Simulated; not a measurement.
Method: DFT PBE, scalar-relativistic, plane waves, PAW. All cells share a 420 eV cutoff and Γ-centred k meshes spaced about 0.3 Å⁻¹ or finer (0.25 for metals, 2π included). No spin polarisation in the final relaxations.

Temperature and zero-point effects are left out. All come from trial cells, and lower structures may exist.

Question: These unrelaxed guesses for La3NO2 are each relaxed within their symmetry. Order them by the energy at which they end, lowest first.
A.

```
La N O
1.0
    -1.89700    1.89700    8.04750
     1.89700   -1.89700    8.04750
     1.89700    1.89700   -8.04750
La N O
3 1 2
Cartesian
  0.0000 0.0000 13.4120
  0.0000 0.0000 2.6830
  0.0000 0.0000 8.0475
  0.0000 0.0000 0.0000
  0.0000 0.0000 10.7305
  0.0000 0.0000 5.3645
```

B.

```
La N O
1.0
    -1.91436    2.70812    5.80663
     1.91436   -2.70812    5.80663
     1.91436    2.70812   -5.80663
La N O
3 1 2
Direct
  0.50000 0.00000 0.50000
  0.16930 0.66930 0.50000
  0.83070 0.33070 0.50000
  0.00000 0.00000 0.00000
  0.66381 0.66381 0.00000
  0.33619 0.33619 0.00000
```

C.

```
La N O
1.0
     2.51276   -5.57856    0.00000
     2.51276    5.57856    0.00000
     0.00000    0.00000    3.92757
La N O
3 1 2
Direct
  0.14783 0.85217 0.50000
  0.85217 0.14783 0.50000
  0.50000 0.50000 0.00000
  0.00000 0.00000 0.00000
  0.65626 0.34374 0.50000
  0.34374 0.65626 0.50000
```

Answer: B (ends in Immm, 0 meV/atom), A (ends in I4/mmm, 20 meV/atom), C (ends in Cmmm, 92 meV/atom).

With atoms moved at random, Immm and I4/mmm came back. Without a clear test, and held by symmetry: Cmmm. Some candidate types were left out of the draw beforehand, so a known form may be missing.

Run times: 6 of the runs behind this (PBE cell relaxation; inputs of 6 atoms) needed 14 to 70 s of wall time each (median 24 s), on one thread of AMD EPYC 9R45 (Zen 5). Launch command: `dft run input.yaml --threads 1 --pin off --max-ram 2560MiB --backend cpu --events-out ev --progress --plain --runs-dir out`. The hosts were shared, and the program was a development build.
